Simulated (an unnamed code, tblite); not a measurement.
## A script for BiB2Sb (GFN2-xTB)

These are simulated results from tblite 0.8.0, not measurements. The cell was built from a prototype and was relaxed with r2SCAN in plane waves (unnamed code). It may be hypothetical. All runs are without spin polarisation.

The symmetry is P-4m2 (No. 115, tetragonal); a = 3.793 Å, c = 5.365 Å in the conventional setting, 19.30 Å³ an atom. Around Sb lie 4 B at 2.29 Å; around B lie 2 Sb at 2.29 Å and 2 Bi at 2.36 Å; around Bi lie 4 B at 2.36 Å.

tblite solves periodic systems at the zone centre alone, so the script builds a cluster of 3×3×2 conventional cells (72 atoms), which folds in a coarse mesh of k points.

The script, run.py:

```python
import json
from ase import Atoms
from ase.build import make_supercell
from ase.units import Bohr, GPa, Hartree
from tblite.interface import Calculator

atoms = Atoms(['Sb', 'B', 'Bi', 'B'],
              cell=[[3.793204, 0.0, 0.0], [0.0, 3.793204, 0.0], [0.0, 0.0, 5.36456]],
              scaled_positions=[[-0.0, 0.0, 0.0], [0.0, 0.5, 0.761818], [0.5, 0.5, 0.5], [0.5, 0.0, 0.238182]],
              pbc=True)
cluster = make_supercell(atoms, [[3, 0, 0], [0, 3, 0], [0, 0, 2]])
calc = Calculator('GFN2-xTB', cluster.numbers, cluster.positions / Bohr, lattice=cluster.cell[:] / Bohr, periodic=cluster.pbc)
calc.set('temperature', 0.02 / Hartree)
calc.set('max-iter', 150)
res = calc.singlepoint()
levels = res.get('orbital-energies') * Hartree
nv = round(res.get('orbital-occupations').sum() / 2)
cells = len(cluster) // len(atoms)
out = {'energy_per_cell': res.get('energy') * Hartree / cells, 'homo': levels[nv - 1], 'lumo': levels[nv],
       'stress': (-res.get('virial') * Hartree / cluster.get_volume() / GPa).tolist(), 'charges': res.get('charges')[:len(atoms)].tolist(), 'electrons': 2 * nv / cells}
json.dump(out, open('results.json', 'w'))
for key, value in out.items():
    print(key, value)
```

Command: `python run.py`.

Output:

```
------------------------------------------------------------
  cycle        total energy    energy error   density error
------------------------------------------------------------
      1     -123.6557003876  -1.2406268E+02   4.1602038E-01
      2     -114.1533257683   9.5023746E+00   3.6038077E-01
      3     -122.0907096616  -7.9373839E+00   2.6474537E-01
      4     -126.1226649665  -4.0319553E+00   4.4730220E-02
      5     -125.7670880785   3.5557689E-01   7.2586406E-02
      6     -126.1891314278  -4.2204335E-01   3.8643798E-02
      7     -126.3128678358  -1.2373641E-01   1.8920142E-02
      8     -126.2873013503   2.5566485E-02   2.3461134E-02
      9     -126.3321608967  -4.4859546E-02   1.1344281E-02
     10     -126.3424433112  -1.0282414E-02   6.9198762E-03
     11     -126.3476515157  -5.2082045E-03   2.8273936E-03
     12     -126.3486515457  -1.0000300E-03   9.6020975E-04
     13     -126.3487030496  -5.1503945E-05   4.6700054E-04
     14     -126.3487166150  -1.3565338E-05   2.8724513E-04
     15     -126.3487208831  -4.2681034E-06   1.6557714E-04
     16     -126.3487218041  -9.2106150E-07   7.9009325E-05
     17     -126.3487220120  -2.0789200E-07   2.9415130E-05
     18     -126.3487220356  -2.3578650E-08   8.9953820E-06
------------------------------------------------------------

energy_per_cell -191.00688049979004
homo -7.8772713568918995
lumo -6.318749037870164
stress [[-3.5162908942415716, -7.420716437380913e-07, -1.978424327383358e-06], [-7.420716436908331e-07, -3.5162918413657573, -9.667532096818272e-07], [-1.9784243276160507e-06, -9.66753209417438e-07, -2.7730035111197893]]
charges [-0.18370980816680083, 0.09360875084688347, -0.0034708916782035804, 0.09361344144488726]
electrons 16.0
```

The cycle table is in hartree for the whole cluster, and the lines after it are in eV (the energy for one cell). The printed stress is in GPa and positive in compression, and the pressure is its mean diagonal.

GFN2-xTB gives a gap of 1.56 eV. On the same cell, plane-wave PBE (unnamed code, 6×6×6 k points and the special points) gives a gap of 0.64 eV and r2SCAN a gap of 0.75 eV; on shared hosts these took about 8.6 and 21 core-seconds on the 4-atom cell. Spin-orbit coupling, left out in all these runs, can cut or reorder the gap by tenths of an eV, up to about 1 eV with Pb or Bi. xTB was fitted to molecules, so gaps, charges and pressures of solids can be far off, and the gap also depends on the size of the cluster.

The same script was run on cells scaled at fixed shape and fractional coordinates:

| volume (Å³/atom) | energy (meV/atom) | pressure (GPa, positive in compression) | gap (eV) |
| --- | --- | --- | --- |
| 16.98 | 44.7 | 10.99 | 1.28 |
| 18.14 | -3.6 | 2.57 | 1.43 |
| 19.30 | 0.0 | -3.27 | 1.56 |
| 20.45 | 39.3 | -7.41 | 1.65 |
| 21.61 | 103.9 | -10.32 | 1.72 |

A Birch-Murnaghan fit puts the minimum at 18.61 Å³/atom, 3.6 % below the given cell, with a bulk modulus of 98.1 GPa at fixed shape.

xTB was fitted mostly to molecules, and a small cluster samples few k points, so gaps, pressures and kinks along a curve can be far from a solid's.

Spin-orbit coupling is left out; in compounds of Pb, Bi, Tl or Hg it can lower a gap by up to about 1 eV, split its edges or invert the bands.
